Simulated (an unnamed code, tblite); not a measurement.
# LaAs with GFN1-xTB from a Python script

These are simulated results from tblite 0.8.0, not measurements. The cell was built from a prototype and was relaxed with r2SCAN in plane waves (unnamed code). It may be hypothetical. It is a single sheet, repeated along a and b, with vacuum along c. All runs are without spin polarisation.

In-plane lattice: a = 4.947 Å, b = 4.947 Å, γ = 120.0°; thickness between the outer nuclei 0.00 Å. Around La lie 3 As at 2.86 Å; around As lie 3 La at 2.86 Å.

tblite solves periodic systems at the zone centre alone, so the script builds a cluster of 2×2×1 conventional cells (8 atoms), which folds in a coarse mesh of k points.

run.py reads:

```python
import json
from ase import Atoms
from ase.build import make_supercell
from ase.units import Bohr, GPa, Hartree
from tblite.interface import Calculator

atoms = Atoms(['La', 'As'],
              cell=[[4.9471038, 0.0, 0.0], [-2.4735519, 4.28431757, 0.0], [0.0, 0.0, 24.6]],
              scaled_positions=[[0.333333333, 0.666666667, 0.333289044], [0.666666667, 0.333333333, 0.333377623]],
              pbc=True)
cluster = make_supercell(atoms, [[2, 0, 0], [0, 2, 0], [0, 0, 1]])
calc = Calculator('GFN1-xTB', cluster.numbers, cluster.positions / Bohr, lattice=cluster.cell[:] / Bohr, periodic=cluster.pbc)
calc.set('temperature', 0.02 / Hartree)
calc.set('max-iter', 150)
res = calc.singlepoint()
levels = res.get('orbital-energies') * Hartree
nv = round(res.get('orbital-occupations').sum() / 2)
cells = len(cluster) // len(atoms)
out = {'energy_per_cell': res.get('energy') * Hartree / cells, 'homo': levels[nv - 1], 'lumo': levels[nv],
       'stress': (-res.get('virial') * Hartree / cluster.get_volume() / GPa).tolist(), 'charges': res.get('charges')[:len(atoms)].tolist(), 'electrons': 2 * nv / cells}
json.dump(out, open('results.json', 'w'))
for key, value in out.items():
    print(key, value)
```

Command: `python run.py`.

What it printed:

```
------------------------------------------------------------
  cycle        total energy    energy error   density error
------------------------------------------------------------
      1     -8.187167941578  -8.1690300E+00   1.2494260E+00
      2      5.689991490885   1.3877159E+01   2.3564943E+00
      3     -12.15048496836  -1.7840476E+01   5.3543729E-01
      4     -10.42680327644   1.7236817E+00   7.7211634E-01
      5     -5.303887010185   5.1229163E+00   1.6897442E+00
      6     -10.72736782651  -5.4234808E+00   9.6556966E-01
      7     -10.18492440067   5.4244343E-01   8.8531793E-01
      8     -11.58240386529  -1.3974795E+00   1.0592773E+00
      9     -5.628000710831   5.9544032E+00   1.7372254E+00
     10     -8.437195312308  -2.8091946E+00   1.3060807E+00
     11     -10.18263034896  -1.7454350E+00   9.8461003E-01
     12     -10.36781596965  -1.8518562E-01   9.6808035E-01
     13     -11.60131455043  -1.2334986E+00   1.0577002E+00
     14     -11.06395016502   5.3736439E-01   9.5482185E-01
     15     -11.05036266086   1.3587504E-02   8.5165187E-01
     16     -11.16509536741  -1.1473271E-01   8.1155583E-01
     17     -11.52566244142  -3.6056707E-01   4.6845175E-01
     18     -12.21429653140  -6.8863409E-01   2.3274138E-01
     19     -12.26819967105  -5.3903140E-02   2.0276246E-01
     20     -12.28354085484  -1.5341184E-02   1.9035614E-01
     21     -12.35931204196  -7.5771187E-02   4.3451187E-02
     22     -12.29231524233   6.6996800E-02   1.6249575E-01
     23     -12.29289636831  -5.8112598E-04   1.6259974E-01
     24     -12.33805831002  -4.5161942E-02   9.8986283E-02
     25     -12.36458513519  -2.6526825E-02   1.1874657E-02
     26     -12.35345713255   1.1128003E-02   6.4258038E-02
     27     -12.35539058492  -1.9334524E-03   5.9171193E-02
     28     -12.36421141134  -8.8208264E-03   1.6963306E-02
     29     -12.36389348839   3.1792295E-04   1.9507463E-02
     30     -12.36417350813  -2.8001973E-04   1.6445486E-02
     31     -12.36483688388  -6.6337575E-04   5.4261653E-03
     32     -12.36482464477   1.2239112E-05   5.9947045E-03
     33     -12.36487257993  -4.7935164E-05   4.2152626E-03
     34     -12.36487032753   2.2524051E-06   4.2012104E-03
     35     -12.36484497201   2.5355523E-05   5.1214654E-03
     36     -12.36486337900  -1.8406992E-05   4.2222536E-03
     37     -12.36487068236  -7.3033655E-06   3.7067264E-03
     38     -12.36487363014  -2.9477764E-06   3.3643644E-03
     39     -12.36489407637  -2.0446229E-05   1.5570461E-03
     40     -12.36489714885  -3.0724786E-06   9.5851542E-04
     41     -12.36489900774  -1.8588917E-06   3.3678914E-04
     42     -12.36489927193  -2.6419066E-07   6.4048729E-05
     43     -12.36489927519  -3.2639562E-09   4.8735302E-05
     44     -12.36489927579  -5.9704774E-10   4.4512558E-05
     45     -12.36489927798  -2.1921096E-09   2.9548935E-05
     46     -12.36489927913  -1.1468355E-09   1.8640894E-05
------------------------------------------------------------

energy_per_cell -84.11651185920586
homo -6.518458974878957
lumo -6.518458933489963
stress [[-0.06801517147520923, -2.0645252956281164e-08, 1.75995633255855e-11], [-2.064525296091142e-08, -0.06801517885336203, -2.8629065458878158e-12], [1.759956326955628e-11, -2.8629065453563732e-12, -0.00010253891700161743]]
charges [0.18422140360667183, -0.18422939365350305]
electrons 8.0
```

The cycle table is in hartree for the whole cluster, and the lines after it are in eV (the energy for one cell). The printed stress is in GPa and positive in compression, and the pressure is its mean diagonal, here averaged over the vacuum too.

GFN1-xTB gives no gap at the points read. On the same cell, plane-wave PBE (unnamed code, 6×6×1 k points and the special points) gives a gap of 1.22 eV and r2SCAN a gap of 1.62 eV; on shared hosts these took about 12 and 34 core-seconds on the 2-atom cell. Spin-orbit coupling, left out in all these runs, can cut or reorder the gap by tenths of an eV, up to about 1 eV with Pb or Bi. This method closes a gap that PBE finds, a failure in kind.

xTB was fitted mostly to molecules, and a small cluster samples few k points, so gaps, pressures and kinks along a curve can be far from a solid's.

Spin-orbit coupling is left out.
